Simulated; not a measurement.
# Trial structures of MgSi₃N₂: starts and ends

These are results of DFT PBE, scalar-relativistic, plane waves, PAW, not measurements. Settings: cutoff 420 eV, Γ-centred meshes spaced at most about 0.3 Å⁻¹, and about 0.25 Å⁻¹ or finer for metals (2π included), Gaussian smearing. No spin polarisation in the final relaxations.

Each guess was relaxed in cell and atoms at zero pressure, within the symmetry of its start. All energies are static (0 K, no zero-point motion). Coordination counts N atoms around Mg and Si (those within 1.25 times the shortest such distance or 1.15 times the sum of covalent radii; the shortest distance is added where it is long for a bond; a slash parts the counts of unlike sites).

| guess | made from | start group | V start (Å³/atom) | end group | V end (Å³/atom) | coordination at the end | gap on mesh (eV) | E over the lowest end (meV/atom) |
| --- | --- | --- | --- | --- | --- | --- | --- | --- |
| 1 | random cell | Fmmm | 13.7 | Fmmm | 18.0 | Mg 4 from 3.4 Å, Si 2/4 from 3.4 Å | 0 | 0 |
| 2 | TmCo3B2 type | P6/mmm | 12.8 | P6/mmm | 12.2 | Mg 6 from 3.2 Å, Si 4 | 0 | 407 |
| 3 | ErCo3Ge2 type | P6mm | 12.9 | P6mm | 16.9 | Mg 12 from 3.6 Å, Si 2 | 0 | 149 |
| 4 | random cell | R-3m | 15.0 | R-3m | 13.6 | Mg 2, Si 1/6 from 2.8 Å | 0 | 441 |
| 5 | La2CuSi3 type | P-6m2 | 14.8 | P-6m2 | 19.5 | Mg 6 from 3.1 Å, Si 6 from 3.1 Å/6+6 from 3.6 Å | 0 | 605 |
| 6 | Gd2AlFe3 type | R-3m | 13.5 | ? | ? | ? | ? | ? |

Guess 6 as it starts:

```yaml
crystal:
  lattice:
    - [2.43643, 1.40667, 3.94020]
    - [-2.43643, 1.40667, 3.94020]
    - [0.00000, -2.81335, 3.94020]
  atoms:
    - { symbol: Mg, position: [0.00000, 0.00000, 0.00000] }
    - { symbol: Si, position: [0.00000, 0.50000, 0.00000] }
    - { symbol: Si, position: [0.50000, 0.00000, 0.00000] }
    - { symbol: Si, position: [0.00000, 0.00000, 0.50000] }
    - { symbol: N, position: [0.62259, 0.62259, 0.62259] }
    - { symbol: N, position: [0.37741, 0.37741, 0.37741] }
```

Question: Fill in the missing row: what does this guess relax into, and where does it rank?

Answer: It ends in space group R-3m (No. 166), with a = 4.738 Å, c = 14.686 Å, 15.9 Å³/atom and no gap. It lies 0.42 eV/atom over the lowest end, above guess 2 and below guess 4. The shortest distance is 1.89 Å (Si–N) in this end and 1.63 Å (Si–N) in the lowest (guess 1). This end holds Si–Si nets (shortest 2.37 Å); the lowest (guess 1) holds Si–Si units of three or more atoms (shortest 2.25 Å).

```
CELL_PARAMETERS angstrom
2.36878 1.36761 4.89537
-2.36878 1.36761 4.89537
0.00000 -2.73523 4.89537
ATOMIC_POSITIONS crystal
Mg 0.00000 0.00000 0.00000
Si 0.00000 0.50000 0.00000
Si 0.50000 0.00000 0.00000
Si 0.00000 0.00000 0.50000
N 0.74432 0.74432 0.74432
N 0.25568 0.25568 0.25568
```

Energies over the elements count from the elements' standard structures at the same level (N₂ as a molecule), with no fitted energy shifts.

Question: Is the lowest end bound against the elements?

Answer: No: its formation energy is +0.18 eV/atom. A positive value: parting into the elements would lower its energy.

For metals, differences of a few meV/atom aren't resolved. No dispersion correction is applied, so the spacing and binding between layers, chains or molecules are poorly described (P6mm), and this can change margins and order among such cells. A magnetic state wasn't ruled out in cells without spin, among them P-6m2. Cells relaxed within their symmetry can be saddle points. A lower structure may well exist outside this small set. Some candidate types were left out of the draw beforehand, so a known form may be missing.

Time and hardware: 6 of the runs behind this (PBE cell relaxation; inputs of 6 atoms) took 2 to 6.3 min of wall time each (median 2.8 min), on one thread of AMD EPYC (Zen 3). Launch command: `dft run input.yaml --threads 1 --pin off --max-ram 2560MiB --backend cpu --events-out ev --progress --plain --runs-dir out`. The hosts were shared with other jobs. The program was a development build.
